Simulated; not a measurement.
input.yaml

```yaml
crystal:
  lattice:
    - [3.3895682855, 0.0, 0.0]
    - [0.0, 3.3895682855, 0.0]
    - [0.0, 0.0, 3.3895682855]
  atoms:
    - { symbol: Yb, position: [0.0, 0.0, 0.0] }
hamiltonian:
  xc: pbe
  pseudopotentials:
    kind: paw
    paw:
      Yb: "pseudopotentials/Yb.paw"
basis:
  ecutwfc: 420
  fft_grid_basis: typed
kpoints:
  mp_grid: { grid: [5, 5, 5], shift: [0, 0, 0] }
magnetization:
  spin_polarized: false
scf:
  occupations: { method: fermi_dirac, width: 0.1 }
output:
  write_density: true
  write_potential: true
  elf: true
  volumetric_format: npy
```

and its output:

```
Engine: dft, aarch64-unknown-linux-gnu
Pseudopotentials: kind: paw
Pseudopotential: Yb, paw, valence charge 24, recommended cutoff 420 eV (normal) 
Functional definition: PBE
  parameter kappa = 0.804
  parameter beta = 0.06672455060314922
  exchange = pbe_x(kappa = kappa, mu = beta*pi^2/3)
  correlation = pbe_c(beta = beta)
Crystal: 1 atoms, lattice volume = 38.943 Å³
Basis set: ecut = 420 eV, 751 PW (Γ)
Bands: 16, of which v1, the nominal top of the filled ones, is band 12 counted from 1 (11 counted from 0)
Symmetry: 48 space group operations
Space group: Pm-3m (ITA 221), of the structure as read, at distance tolerance 3.4e-5 Å
k-points: 10 of 125
Non-local potential: Yb, projectors of the file, l = 0: 3, l = 1: 2, l = 2: 2, l = 3: 3
PAW form: soft (Blöchl's): semilocal exchange-correlation on the pseudo side does not see the compensation charge
PAW one-centre angular grid: Yb, 590 points (default); XC on 64 Gauss nodes
Initial density: superposition of atomic densities (neutral atoms: chi_scale 0, normalization atom), corrected by the library's trained network
Initial wavefunctions: pseudopotential atomic-orbital guess
Functional: x = pbe(κ = 0.804, μ = 0.2195149727645171), c = pbe(β = 0.06672455060314922)
SCF iter   1: F=—  HF=-13794.571999 eV  |F-HF|=—  |Δ(HF+E_count)|=         —  Δρ=1.66e-2  dr2=1.01e-1  ethr=1.77e-3  ⟨swp⟩=5.6  Hψ=765  notcnv=0
SCF iter   2: F=—  HF=-13794.551351 eV  |F-HF|=—  |Δ(HF+E_count)|=   2.06e-2  Δρ=2.60e-3  dr2=3.60e-3  ethr=4.20e-4  ⟨swp⟩=1.9  Hψ=331  notcnv=0
SCF iter   3: F=—  HF=-13794.548749 eV  |F-HF|=—  |Δ(HF+E_count)|=   2.60e-3  Δρ=1.32e-3  dr2=6.86e-4  ethr=1.50e-5  ⟨swp⟩=2.0  Hψ=253  notcnv=0
SCF iter   4: F=—  HF=-13794.548374 eV  |F-HF|=—  |Δ(HF+E_count)|=   3.75e-4  Δρ=3.72e-4  dr2=4.55e-5  ethr=2.86e-6  ⟨swp⟩=2.2  Hψ=211  notcnv=0
SCF iter   5: F=—  HF=-13794.548361 eV  |F-HF|=—  |Δ(HF+E_count)|=   1.29e-5  Δρ=3.45e-4  dr2=4.12e-5  ethr=1.89e-7  ⟨swp⟩=2.5  Hψ=270  notcnv=0
SCF iter   6: F=—  HF=-13794.548359 eV  |F-HF|=—  |Δ(HF+E_count)|=   2.73e-6  Δρ=2.30e-4  dr2=1.82e-5  ethr=1.72e-7  ⟨swp⟩=1.0  Hψ=160  notcnv=0
SCF iter   7: F=—  HF=-13794.548357 eV  |F-HF|=—  |Δ(HF+E_count)|=   1.59e-6  Δρ=7.64e-5  dr2=2.01e-6  ethr=7.57e-8  ⟨swp⟩=1.0  Hψ=160  notcnv=0
SCF iter   8: F=-13794.548357 eV  HF=-13794.548357 eV  |F-HF|=1.17e-8  |Δ(HF+E_count)|=   1.51e-7  Δρ=6.75e-6  dr2=1.48e-8  ethr=4.17e-10  ⟨swp⟩=3.2  Hψ=573  notcnv=0
SCF 1 converged in 8 iterations: F = -13794.548357 eV  dr2 = 1.48e-8
SCF converged after 8 iterations
Free energy (F): -13794.548357 eV
Harris-Foulkes:  -13794.548357 eV  (|F-HF|=1.17e-8)
Internal energy: -13794.475179 eV  (E = F + TS)
E sigma→0 (E₀):  -13794.511768 eV
Entropy (-TS):   -0.073178 eV (-73.178 meV/atom)
Fermi energy:    9.683947 eV
--- Per-component energies (eV) ---
  E_band       = -28.781442
  E_kinetic    = 352.776430
  E_local      = -6575.907965  (includes V_loc(G=0)·N_el)
  E_nonlocal   = 553.617766
  E_hartree    = 2864.442143
  E_xc         = -162.157441
  E_vxc        = -201.822390  (∫ρ·V_xc dr)
  E_paw        = -7355.845210  (= ΣΔE_a)
  E_vpaw       = 113.683514  (= ΣTr[D̂ρ^β])
  E_aug_tail   = 0.000003  (compensation charges beyond the density's cutoff)
  E_ewald      = -3471.400905
  E_smearing   = -0.073178  (= −TS)
  E_closure    = -0.000000  (closes the sum)
  Σ components = -13794.548357   (vs F -13794.548357, Δ=0.00e0)
--- Band table (eV; the first three rows and the last of 10) ---
  k-point 0: bands = ["-42.2250", "-14.4419", "-14.4419", "-14.4419", "4.7561", "9.0935", "9.0935", "9.0935", "9.1146", "9.1146", "9.1146", "9.1784", "10.2288", "10.2288", "16.1336", "16.1336"]
  k-point 1: bands = ["-42.2186", "-14.5926", "-14.4292", "-14.4292", "5.4437", "9.0650", "9.0659", "9.1019", "9.1019", "9.1337", "9.1337", "9.1717", "10.4737", "10.5112", "14.8637", "14.8637"]
  k-point 2: bands = ["-42.2081", "-14.8270", "-14.4084", "-14.4084", "7.0469", "8.9996", "9.0341", "9.1076", "9.1076", "9.1610", "9.1806", "9.1806", "9.8495", "10.9112", "13.6402", "13.6402"]
  k-point 9: bands = ["-42.1752", "-14.7369", "-14.7318", "-14.7318", "9.0239", "9.0733", "9.0756", "9.0756", "9.1280", "9.1280", "9.1648", "9.7052", "10.4155", "10.4155", "14.5684", "15.0062"]
```

Launched by

```sh
dft run input.yaml --threads 4 --pin off --max-ram 8192MiB --backend cpu --events-out ev --progress --plain --runs-dir out
```

On 4 threads of Arm Neoverse V2 (shared host) this took about 0.3 s of wall time and 0.69 s of CPU time, with 0.27 GiB at the peak.
